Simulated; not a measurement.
## The 3-layer 2H-MoTe2 (2H stacking) between two gates

How do the bands of the 3-layer 2H-MoTe2 (2H stacking) follow a displacement field between two gates?

Method: plane-wave DFT, PBE-D3(BJ), built-in PAW, in the first sound run; inputs show where later runs differ.

### 1. The starting structure

The cell holds 9 atoms: 6 Te and 3 Mo. Cell: a = 3.550 Å, b = 3.550 Å, c = 66.822 Å, α = 90.0°, β = 90.0°, γ = 120.0°. Regions: layer 1: 2H-MoTe2, 3 atoms (2 Te and 1 Mo); layer 2: 2H-MoTe2, 3 atoms (2 Te and 1 Mo); layer 3: 2H-MoTe2, 3 atoms (2 Te and 1 Mo). Vacuum lies along c.

### 2. Relaxation

The starting cell is a guess, so the in-plane lattice and the atoms are relaxed first, with the slab cut off from its images along the normal.

input.yaml reads:

```yaml
crystal:
  lattice:
    - [3.55, 0.0, 0.0]
    - [-1.775, 3.0743901834, 0.0]
    - [0.0, 0.0, 66.8223078927]
  atoms:
    - { symbol: Te, position: [0.3333333333, 0.6666666667, 0.365895773] }
    - { symbol: Mo, position: [0.0, 0.0, 0.3941356135] }
    - { symbol: Te, position: [0.3333333333, 0.6666666667, 0.422375454] }
    - { symbol: Te, position: [0.0, 0.0, 0.4717601595] }
    - { symbol: Mo, position: [0.3333333333, 0.6666666667, 0.5] }
    - { symbol: Te, position: [0.0, 0.0, 0.5282398405] }
    - { symbol: Te, position: [0.3333333333, 0.6666666667, 0.577624546] }
    - { symbol: Mo, position: [0.0, 0.0, 0.6058643865] }
    - { symbol: Te, position: [0.3333333333, 0.6666666667, 0.634104227] }
  periodic: [true, true, false]
kpoints:
  mp_grid: { grid: [12, 12, 1] }
hamiltonian:
  xc: pbe
  dispersion: d3bj
scf:
  occupations: { method: fermi_dirac, width: 0.05 }
  convergence: { dr2_threshold: 1.0e-09 }
relax:
  f_tol: 0.004
  max_steps: 90
  cell: {}
output:
  write_potential: true
  write_density: true
  volumetric_format: npy
```

Started as:

```console
$ dft run input.yaml --threads 4 --pin off --max-ram 12288MiB --backend cpu --events-out ev --progress --plain --runs-dir out
```

Numbers of over 12 decimals in the logs are rounded to 6 here.

The program printed:

```text
Warning: relax.cell: scf.convergence.dr2_threshold = 1e-9 eV is looser than the 1.15435632303e-10 eV advised for a relaxation that steers and ends on the stress (1e-10 eV for each atom of the cell: 9, times the square of relax.cell.stress_2d_tol = 0.05 N/m over 27.9 Å (the atoms' height at the walk's start and 5 Å past either face), 1.791e-2 GPa, over a crystal's default 0.05). What an SCF threshold leaves in a stress goes as its square root, and in the free energy as the threshold itself, and one threshold admits the most on a small cell: [figures from the program's tests cut] Set scf.convergence.dr2_threshold to 1.15435632303e-10 eV or tighter. [rest of the remark cut]
Engine: dft, aarch64-unknown-linux-gnu
Pseudopotentials: kind: paw
Pseudopotential: Te, paw, valence charge 16, recommended cutoff 420 eV (normal), Te.paw
Pseudopotential: Mo, paw, valence charge 14, recommended cutoff 420 eV (normal), Mo.paw
Functional definition: PBE
  parameter kappa = 0.804
  parameter beta = 0.066725
  exchange = pbe_x(kappa = kappa, mu = beta*pi^2/3)
  correlation = pbe_c(beta = beta)
Crystal: 9 atoms, lattice volume = 729.304 Å³
Basis set: ecut = 420 eV, 14101 PW (Γ), exchange–correlation on 48×48×900 points (8 copies of the dense FFT grid, shifted against one another)
Bands: 83, of which v1, the nominal top of the filled ones, is band 69 counted from 1 (68 counted from 0)
Symmetry: 12 space group operations
Space group: P-6m2 (ITA 187), of the structure as read, at distance tolerance 9.0e-5 Å
k-points: 19 of 144 (time reversal used)
Non-local potential: Te, projectors of the file, l = 0: 2, l = 1: 2, l = 2: 2, l = 3: 2
Non-local potential: Mo, projectors of the file, l = 0: 3, l = 1: 2, l = 2: 2, l = 3: 1
PAW form: soft (Blöchl's): semilocal exchange-correlation on the pseudo side does not see the compensation charge
PAW one-centre angular grid: Te, 590 points (default); XC on 64 Gauss nodes
PAW one-centre angular grid: Mo, 590 points (default); XC on 64 Gauss nodes
Initial density: superposition of atomic densities (neutral atoms: chi_scale 0, normalization atom), corrected by the library's trained network
Initial wavefunctions: pseudopotential atomic-orbital guess
Functional: x = pbe(κ = 0.804, μ = 0.219515), c = pbe(β = 0.066725)
SCF iter   1: F=—  HF=-56754.172280 eV  |F-HF|=—  |Δ(HF+E_count)|=         —  Δρ=2.60e-3  dr2=1.44e-1  ethr=1.77e-3  ⟨swp⟩=15.9  Hψ=9717  notcnv=0  defer=8
preconditioner: auto → Resta (q_TF=auto, 2.067 Å⁻¹)  ε∞=3.2  [insulator: Δε(μ)=0.756 eV  Ē_g=6.852 eV  σ=0.050 eV  W_gap=1.00  n_scr=84 (ndim 8)  ℏωp=10.1 eV  f_vac=0.674  D(μ)=0.00/eV (n_scr^D=0)  ε∞_Penn≈3.2  vacuum switching on, ρ_ref=3.4e-3 e/Å³]
SCF iter   2: F=—  HF=-56754.203140 eV  |F-HF|=—  |Δ(HF+E_count)|=   3.09e-2  Δρ=2.07e-3  dr2=3.30e-1  ethr=1.04e-4  ⟨swp⟩=3.9  Hψ=3400  notcnv=0  defer=58
SCF iter   3: F=—  HF=-56754.184314 eV  |F-HF|=—  |Δ(HF+E_count)|=   1.88e-2  Δρ=1.12e-3  dr2=9.61e-3  ethr=1.04e-4  ⟨swp⟩=3.6  Hψ=2574  notcnv=0  defer=55
SCF iter   4: F=—  HF=-56754.190604 eV  |F-HF|=—  |Δ(HF+E_count)|=   6.29e-3  Δρ=1.04e-3  dr2=3.19e-2  ethr=6.96e-6  ⟨swp⟩=3.1  Hψ=2730  notcnv=0  defer=51
SCF iter   5: F=—  HF=-56754.187998 eV  |F-HF|=—  |Δ(HF+E_count)|=   2.61e-3  Δρ=9.02e-5  dr2=6.29e-5  ethr=6.96e-6  ⟨swp⟩=2.9  Hψ=2171  notcnv=0  defer=51
SCF iter   6: F=—  HF=-56754.188004 eV  |F-HF|=—  |Δ(HF+E_count)|=   6.34e-6  Δρ=3.94e-5  dr2=1.38e-5  ethr=4.56e-8  ⟨swp⟩=4.0  Hψ=3688  notcnv=0  defer=51
SCF iter   7: F=—  HF=-56754.188022 eV  |F-HF|=—  |Δ(HF+E_count)|=   1.79e-5  Δρ=5.30e-5  dr2=7.72e-5  ethr=9.97e-9  ⟨swp⟩=3.1  Hψ=3350  notcnv=0  defer=51  recentre
SCF iter   8: F=—  HF=-56754.188018 eV  |F-HF|=—  |Δ(HF+E_count)|=   4.45e-6  Δρ=1.19e-5  dr2=2.00e-6  ethr=9.97e-9  ⟨swp⟩=3.0  Hψ=2562  notcnv=0  defer=51
SCF iter   9: F=—  HF=-56754.188133 eV  |F-HF|=—  |Δ(HF+E_count)|=   1.15e-4  Δρ=3.05e-6  dr2=1.03e-7  ethr=1.45e-9  ⟨swp⟩=3.2  Hψ=3193  notcnv=0  defer=51
SCF iter  10: F=—  HF=-56754.188133 eV  |F-HF|=—  |Δ(HF+E_count)|=   5.50e-8  Δρ=1.11e-6  dr2=1.02e-8  ethr=7.48e-11  ⟨swp⟩=3.1  Hψ=2670  notcnv=0  defer=51
SCF iter  11: F=—  HF=-56754.188133 eV  |F-HF|=—  |Δ(HF+E_count)|=   2.86e-8  Δρ=2.71e-7  dr2=1.16e-9  ethr=7.39e-12  ⟨swp⟩=3.3  Hψ=2850  notcnv=0  defer=51
SCF iter  12: F=—  HF=-56754.188133 eV  |F-HF|=—  |Δ(HF+E_count)|=   4.34e-9  Δρ=2.00e-7  dr2=5.01e-9  ethr=1.00e-12  ⟨swp⟩=11.9  Hψ=10602  notcnv=0  recentre
SCF iter  13: F=-56754.188133 eV  HF=-56754.188133 eV  |F-HF|=1.06e-9  |Δ(HF+E_count)|=   1.35e-9  Δρ=7.77e-8  dr2=1.55e-10  ethr=1.00e-12  ⟨swp⟩=8.2  Hψ=8778  notcnv=0
SCF 1 converged in 13 iterations: F = -56754.188133 eV  dr2 = 1.55e-10
  greatest PAW one-centre occupation: 0.998 electrons in one spin orbital (limit 2), on the Mo atom at site 4 (counted from 0), in its partial waves of l = 0
relax step   1: F+E_penalty+E_count = -56754.18813293 eV  Δ(F+E_penalty+E_count) = +0.000e0 eV  max|allowed force component| = 1.078e0 eV/Å  Δτ_max = 0.0000 Å  P = -10.587 N/m  Ω = 729.304 Å³  fix = [c, alpha, beta]  reactions: c -0.000 N/m  (13 SCF iters, accepted)
Crystal: 9 atoms, lattice volume = 709.151 Å³
Basis set: ecut = 420 eV, 13777 PW (Γ), exchange–correlation on 48×48×900 points (8 copies of the dense FFT grid, shifted against one another)
Initial density: handed on by an earlier stage of this run
Initial wavefunctions: those handed on with the density
iter 1 solved again at ethr=6.34e-4 eV; its pass at ethr=3.10e-3 eV (dr2=8.74e-1 eV) is discarded
SCF iter   1: F=—  HF=-56754.043092 eV  |F-HF|=—  |Δ(HF+E_count)|=         —  Δρ=8.02e-3  dr2=8.80e-1  ethr=6.34e-4  ⟨swp⟩=3.3  Hψ=10577  notcnv=0
preconditioner: auto → Resta (q_TF=auto, 2.077 Å⁻¹)  ε∞=2.9  [insulator: Δε(μ)=0.690 eV  Ē_g=7.427 eV  σ=0.050 eV  W_gap=1.00  n_scr=62 (ndim 8)  ℏωp=10.2 eV  f_vac=0.680  D(μ)=0.00/eV (n_scr^D=0)  ε∞_Penn≈2.9  vacuum switching on, ρ_ref=4.0e-3 e/Å³]
SCF iter   2: F=—  HF=-56754.037577 eV  |F-HF|=—  |Δ(HF+E_count)|=   5.52e-3  Δρ=6.76e-3  dr2=9.15e-1  ethr=6.34e-4  ⟨swp⟩=4.4  Hψ=2823  notcnv=0
SCF iter   3: F=—  HF=-56753.927765 eV  |F-HF|=—  |Δ(HF+E_count)|=   1.10e-1  Δρ=2.45e-3  dr2=3.19e-2  ethr=6.34e-4  ⟨swp⟩=3.2  Hψ=2719  notcnv=0  defer=67
SCF iter   4: F=—  HF=-56753.921224 eV  |F-HF|=—  |Δ(HF+E_count)|=   6.54e-3  Δρ=3.50e-4  dr2=5.36e-4  ethr=2.31e-5  ⟨swp⟩=3.4  Hψ=2673  notcnv=0  defer=72
SCF iter   5: F=—  HF=-56753.921332 eV  |F-HF|=—  |Δ(HF+E_count)|=   1.08e-4  Δρ=1.00e-4  dr2=2.87e-4  ethr=3.89e-7  ⟨swp⟩=4.1  Hψ=3708  notcnv=0  defer=72
[...]
relax step   5: F+E_penalty+E_count = -56754.53656655 eV  Δ(F+E_penalty+E_count) = -5.026e-3 eV  max|allowed force component| = 6.511e-2 eV/Å  Δτ_max = 0.1462 Å  P = +0.343 N/m  Ω = 706.722 Å³  energy of the carried Pulay correction = +1.312e-3 eV  fix = [c, alpha, beta]  reactions: c +0.000 N/m  (13 SCF iters, accepted)
[...]
relax step   6: F+E_penalty+E_count = -56754.53830782 eV  Δ(F+E_penalty+E_count) = -1.741e-3 eV  max|allowed force component| = 6.402e-3 eV/Å  Δτ_max = 0.0298 Å  P = +0.080 N/m  Ω = 708.437 Å³  energy of the carried Pulay correction = +1.210e-3 eV  fix = [c, alpha, beta]  reactions: c +0.000 N/m  (12 SCF iters, accepted)
[...]
relax step   7: F+E_penalty+E_count = -56754.53838839 eV  Δ(F+E_penalty+E_count) = -8.057e-5 eV  max|allowed force component| = 1.351e-3 eV/Å  Δτ_max = 0.0113 Å  P = +0.005 N/m  Ω = 708.521 Å³  energy of the carried Pulay correction = +1.206e-3 eV  fix = [c, alpha, beta]  reactions: c +0.000 N/m  (10 SCF iters, accepted)
Initial wavefunctions: pseudopotential atomic-orbital guess (no wavefunctions were taken with the density)
iter 1 solved again at ethr=2.25e-7 eV; its pass at ethr=3.10e-3 eV (dr2=3.11e-4 eV) is discarded
SCF iter   1: F=—  HF=-56754.536978 eV  |F-HF|=—  |Δ(HF+E_count)|=         —  Δρ=2.17e-5  dr2=4.76e-7  ethr=2.25e-7  ⟨swp⟩=6.7  Hψ=16852  notcnv=0
SCF iter   2: F=—  HF=-56754.537122 eV  |F-HF|=—  |Δ(HF+E_count)|=   1.44e-4  Δρ=1.08e-5  dr2=1.18e-7  ethr=3.45e-10  ⟨swp⟩=5.1  Hψ=4752  notcnv=0  defer=1
SCF iter   3: F=—  HF=-56754.537122 eV  |F-HF|=—  |Δ(HF+E_count)|=   1.90e-7  Δρ=2.69e-6  dr2=6.77e-8  ethr=8.53e-11  ⟨swp⟩=2.9  Hψ=3123  notcnv=0  defer=1
SCF iter   4: F=—  HF=-56754.537122 eV  |F-HF|=—  |Δ(HF+E_count)|=   6.69e-9  Δρ=1.71e-6  dr2=5.60e-8  ethr=4.91e-11  ⟨swp⟩=3.0  Hψ=2602  notcnv=0  defer=1
SCF iter   5: F=—  HF=-56754.537122 eV  |F-HF|=—  |Δ(HF+E_count)|=   5.91e-9  Δρ=6.99e-7  dr2=8.95e-9  ethr=4.05e-11  ⟨swp⟩=2.0  Hψ=1891  notcnv=0  defer=1
SCF iter   6: F=—  HF=-56754.537122 eV  |F-HF|=—  |Δ(HF+E_count)|=   1.24e-9  Δρ=2.36e-7  dr2=1.44e-9  ethr=6.49e-12  ⟨swp⟩=2.5  Hψ=2212  notcnv=0  defer=1
SCF iter   7: F=-56754.537122 eV  HF=-56754.537122 eV  |F-HF|=8.00e-10  |Δ(HF+E_count)|=  1.67e-10  Δρ=4.40e-8  dr2=4.54e-11  ethr=1.00e-12  ⟨swp⟩=17.8  Hψ=11784  notcnv=0
SCF 8 converged in 7 iterations: F = -56754.537122 eV  dr2 = 4.54e-11
relax step   8: F+E_penalty+E_count = -56754.53712229 eV  Δ(F+E_penalty+E_count) = +1.266e-3 eV  max|allowed force component| = 1.280e-3 eV/Å  Δτ_max = 0.0000 Å  P = +0.009 N/m  Ω = 708.521 Å³  fix = [c, alpha, beta]  reactions: c +0.000 N/m  stress off target by 8.94e-3 N/m on what of the cell is left free  SCF on the basis re-selected at this cell (its energy is not comparable with the rows above)  (7 SCF iters)
basis re-selected at this cell: Δ(F+E_penalty+E_count) = +1.266e-3 eV, ΔP = +0.004 N/m vs the last step (what re-selecting the basis moved, of the pressure what is left beyond the Pulay correction that the steps carried, after the strain that the cell walked since its last selection, with what the two solves' SCF thresholds leave and, on support functions, any second-order correction that the steps lacked; it is no m [...]
WARN: The output density's exchange-correlation potential varies sharply where the density is thin. Do not read a vacuum level from v_tot or v_xc, or from such a field of the output density. On a cell that repeats whose density bears no net charge and no dipole along the vacuum's axis use v_es (v_loc + v_h of the components); under efield.dipole_correction with no amplitude use v_es + v_field, which holds any externa [...]
dispersion: the relaxed geometry stands within reach of a switch of an atom's C6, across which e_disp changes (each atom's share, over what another start of this relaxation can change, counted as every distance, over a cell that relax.cell.fix or crystal.periodic holds in part: site 1 (Mo), some 0.19 eV, crossed with farther neighbours; site 4 (Mo), some 0.22 eV, crossed with farther neighbours; site 7 (Mo), some 0.19 eV, crossed with farther neighbours; some 0.60 eV in sum): a start on the other side of the switch can end at another minimum, lower or higher, and the walk did not compare the two: [rest of the remark cut]
SCF converged after 7 iterations
Free energy (F): -56754.537122 eV
Harris-Foulkes:  -56754.537122 eV  (|F-HF|=8.00e-10)
Internal energy: -56754.537071 eV  (E = F + TS)
E sigma→0 (E₀):  -56754.537097 eV
Entropy (-TS):   -0.000051 eV (-0.006 meV/atom)
Fermi energy:    -4.279977 eV
--- Per-component energies (eV) ---
  E_band       = -4083.422150
  E_kinetic    = 2415.064348
  E_local      = -1635055.593605  (includes V_loc(G=0)·N_el)
  E_nonlocal   = -1428.957279
  E_hartree    = 817008.996178
  E_xc         = -1299.346050
  E_vxc        = -1316.325945  (∫ρ·V_xc dr)
  E_paw        = -37580.931365  (= ΣΔE_a)
  E_vpaw       = -2715.597033  (= ΣTr[D̂ρ^β])
  E_aug_tail   = -0.000893  (compensation charges beyond the density's cutoff)
  E_ewald      = 799190.737433
  E_disp       = -4.505838  (pairwise vdW)
  E_smearing   = -0.000051  (= −TS)
  E_closure    = 0.000000  (closes the sum)
  Σ components = -56754.537122   (vs F -56754.537122, Δ=0.00e0)
--- Forces (eV/Å), atoms counted from 1 ---
  atom   1  Te     0.00000000     0.00000000     0.00029285
  atom   2  Mo     0.00000000    -0.00000000     0.00003847
  atom   3  Te    -0.00000000     0.00000000    -0.00048929
  atom   4  Te     0.00000000    -0.00000000     0.00127971
  atom   5  Mo    -0.00000000     0.00000000     0.00000000
  atom   6  Te     0.00000000    -0.00000000    -0.00127971
  atom   7  Te    -0.00000000     0.00000000     0.00048929
  atom   8  Mo     0.00000000    -0.00000000    -0.00003847
  atom   9  Te    -0.00000000     0.00000000    -0.00029285
  max |Σ_I F_I| component: 2.31e-17 eV/Å
--- 2D stress c σ (N/m, compression-positive) ---
        0.008938       0.000000      -0.000000
       -0.000000       0.008938      -0.000000
       -0.000000      -0.000000       0.000000
  P = ½ c Tr σ = 0.0089 N/m
--- Band table (eV; the first three rows and the last of 19) ---
  k-point 0: bands = [... 65 lower, -5.6344, -5.6074, -4.7140, -4.6426, -1.7454, -1.7454, -1.6868, -1.6868, ... 10 higher]
  k-point 1: bands = [... 65 lower, -5.5315, -5.5159, -4.7271, -4.6896, -2.1161, -2.0793, -2.0038, -1.9496, ... 10 higher]
  k-point 2: bands = [... 65 lower, -5.5582, -5.5422, -5.0946, -4.9903, -2.8402, -2.7643, -2.6503, -2.5685, ... 10 higher]
  k-point 18: bands = [... 65 lower, -6.5538, -4.9715, -4.8617, -4.7490, -3.6340, -3.6289, -3.6228, -3.4851, ... 10 higher]
  the weakly bound empty levels are not read free of the cell's end (no_gap_told)
--- Relaxed structure (7 steps of the walk, 6 accepted, 1 SCFs on fresh bases) ---
  F+E_penalty+E_count = -56754.53712229 eV   max|allowed force component| = 1.280e-3 eV/Å   (the final SCF, on the basis selected at the relaxed cell)
  cell:  # Å, volume = 708.5213 Å³
    - [3.499052, -2.828177422611108e-18, 0]
    - [-1.749526, 3.030268, 0]
    - [0, 0, 66.8223078927]
  atoms:
    - { symbol: Te, position: [0.333333, 0.666667, 0.370293] }
    - { symbol: Mo, position: [-1.164902408280021e-18, -2.1701890401338503e-17, 0.397480] }
    - { symbol: Te, position: [0.333333, 0.666667, 0.424698] }
    - { symbol: Te, position: [-3.6814830201347477e-19, -2.17018904013385e-17, 0.472817] }
    - { symbol: Mo, position: [0.333333, 0.666667, 0.500000] }
    - { symbol: Te, position: [3.6814830201343933e-19, -2.1701890401338503e-17, 0.527183] }
    - { symbol: Te, position: [0.333333, 0.666667, 0.575302] }
    - { symbol: Mo, position: [1.164902408280041e-18, -2.17018904013385e-17, 0.602520] }
    - { symbol: Te, position: [0.333333, 0.666667, 0.629707] }
```

Wall time 4.6 min (4 threads of Arm Neoverse V2, shared host); peak memory 2 GiB; 18 min of CPU time.

Step by step:

| step | energy less that of the first step (eV) | largest force component (eV/Å) | volume (Å³) |
| --- | --- | --- | --- |
| 1 | 0.0000 | 1.0779 | 729.30 |
| 2 | 0.2667 | 1.8341 | 709.15 |
| 3 | -0.3221 | 0.2499 | 706.80 |
| 4 | -0.3434 | 0.0647 | 708.45 |
| 5 | -0.3484 | 0.0651 | 706.72 |
| 6 | -0.3502 | 0.0064 | 708.44 |
| 7 | -0.3503 | 0.0014 | 708.52 |
| 8* | -0.3490 | 0.0013 | 708.52 |

Relaxation steps marked * repeat the geometry before them on a plane-wave basis chosen anew for their cell, so energy and pressure can jump there. Relaxation step 2 was tried and not accepted.

Forces are held to the 12 operations that the run works with; a distortion that breaks them can't arise in this run.

| cell as run | before | after | change |
| --- | --- | --- | --- |
| a (Å) | 3.550 | 3.499 | -1.4 % |
| b (Å) | 3.550 | 3.499 | -1.4 % |

The atoms that moved most (Å, along periodic axes as changes of fractional coordinates times the final cell, across vacuum about the mean position):

| atom | dx | dy | dz | length |
| --- | --- | --- | --- | --- |
| Te1 | 0.000 | 0.000 | 0.294 | 0.294 |
| Te9 | 0.000 | 0.000 | -0.294 | 0.294 |
| Mo8 | 0.000 | 0.000 | -0.223 | 0.223 |
| Mo2 | 0.000 | 0.000 | 0.223 | 0.223 |
| Te7 | 0.000 | 0.000 | -0.155 | 0.155 |
| Te3 | 0.000 | 0.000 | 0.155 | 0.155 |
| Te6 | 0.000 | 0.000 | -0.071 | 0.071 |
| Te4 | 0.000 | 0.000 | 0.071 | 0.071 |

Final coordinates:

```cif
data_structure
_symmetry_space_group_name_H-M 'P 1'
_symmetry_Int_Tables_number 1
_cell_length_a 3.4991
_cell_length_b 3.4991
_cell_length_c 66.8223
_cell_angle_alpha 90.000
_cell_angle_beta 90.000
_cell_angle_gamma 120.000
_cell_volume 708.52
loop_
_atom_site_label
_atom_site_type_symbol
_atom_site_fract_x
_atom_site_fract_y
_atom_site_fract_z
_atom_site_occupancy
Te1 Te 0.33333 0.66667 0.37029 1
Mo2 Mo 0.00000 0.00000 0.39748 1
Te3 Te 0.33333 0.66667 0.42470 1
Te4 Te 0.00000 0.00000 0.47282 1
Mo5 Mo 0.33333 0.66667 0.50000 1
Te6 Te 0.00000 0.00000 0.52718 1
Te7 Te 0.33333 0.66667 0.57530 1
Mo8 Mo 0.00000 0.00000 0.60252 1
Te9 Te 0.33333 0.66667 0.62971 1
```

The lattice constant a goes from 3.550 to 3.499 Å.

(Part 1 of 3 ends here.)

[Logs are printed without paths, hosts, clocks, repeated set-up lines and the standing remarks that a program may print on its own settings, such as how far it seeks lower states.]

[Hosts, paths, dates, database ids (printed as entryN), source tags and the programs' standing remarks are cut or masked in the printed files.]

[Maps of the electrostatic potential energy from the program leave out the sawtooth potential of an applied field or a dipole correction, so their vacuum need not be flat; planar profiles and work functions include it.]
